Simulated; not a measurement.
YSb in the zincblende structure, relaxed with r2SCAN in a PAW code. It is cubic, F-43m (No. 216); conventional cell a = 6.937 Å, 41.72 Å³ an atom. Y is surrounded by 4 Sb at 3.00 Å; Sb is surrounded by 4 Y at 3.00 Å.

The axes x, y and z are those of this cell:
```yaml
crystal:
  lattice:
    - [0.00000, 3.46826, 3.46826]
    - [3.46826, 0.00000, 3.46826]
    - [3.46826, 3.46826, 0.00000]
  atoms:
    - { symbol: Y, position: [0.00000, 0.00000, 0.00000] }
    - { symbol: Sb, position: [0.25000, 0.25000, 0.25000] }
```

Unstrained: The PBE gap is direct at X: 1.458 eV. With r2SCAN the gap is 1.752 eV and direct, at X. With HSE06 the gap is 2.101 eV and direct, at X. Meshes: PBE 6×6×6, r2SCAN 6×6×6, HSE06 4×4×4. Strains are changes of length per length. After each strain the atoms were relaxed again with r2SCAN within the symmetry that the strain leaves, so tilts or polar shifts that break it weren't tested; points keep the names that they have in the unstrained zone. Under uniaxial strain the other axes carry as much stress as the strained one: the cell is very soft in shear and may be mechanically unstable. No spin polarisation. The prototype was imposed, so other structures may be more stable.

(1) Estimate what uniaxial -3.0 % along x, other directions held does to the gap.

(2) Estimate what epitaxial +1.0 % in the xy plane, free normal strain -1.83 % does to the gap.

(3) Estimate what isotropic -0.5 % on every length does to the gap.

(4) Estimate what isotropic +2.5 % on every length does to the gap.

(5) Order the strained cells by their HSE06 gap, smallest first.
A. isotropic +2.5 % on every length
B. uniaxial -3.0 % along x, other directions held
C. epitaxial +1.0 % in the xy plane
D. isotropic -0.5 % on every length

Results:

(1) PBE: the gap goes from 1.458 to 1.349 eV (-0.109 eV). r2SCAN: the gap goes from 1.752 to 1.643 eV (-0.109 eV). HSE06: the gap goes from 2.101 to 1.983 eV (-0.118 eV). The r2SCAN energy rises by 5.1 meV an atom.

(2) PBE: the gap goes from 1.458 to 1.389 eV (-0.069 eV). r2SCAN: the gap goes from 1.752 to 1.680 eV (-0.072 eV). HSE06: the gap goes from 2.101 to 2.025 eV (-0.076 eV). The r2SCAN energy rises by 0.3 meV an atom.

(3) PBE: the gap goes from 1.458 to 1.442 eV (-0.016 eV). r2SCAN: the gap goes from 1.752 to 1.737 eV (-0.015 eV). HSE06: the gap goes from 2.101 to 2.084 eV (-0.017 eV). The r2SCAN energy rises by 1.2 meV an atom.

(4) PBE: the gap goes from 1.458 to 1.521 eV (+0.063 eV). r2SCAN: the gap goes from 1.752 to 1.810 eV (+0.058 eV). HSE06: the gap goes from 2.101 to 2.167 eV (+0.066 eV). The r2SCAN energy rises by 27.6 meV an atom.

(5) B (1.98 eV), C (2.03 eV), D (2.08 eV), A (2.17 eV).

No spin-orbit coupling is included; it can move band edges with weight on the heavy atoms by tenths of an eV.

The meshes of the hybrids are coarse, so their gaps aren't converged to the digits shown.

Wall times with 2 atoms in the input: PBE single point (5 runs), 1.5 to 2.2 s each; r2SCAN single point (5 runs), 2.9 to 5.3 s each; HSE06 single point (5 runs), 37 to 43 s each. They ran on 2 threads of Intel Xeon Platinum 8488C (Sapphire Rapids). Launch command: `dft run input.yaml --threads 2 --pin off --max-ram 2211MiB --backend cpu --events-out ev --progress --plain --runs-dir out`. Each time covers all that its run computed. The hosts were shared with other jobs. The program was a development build.
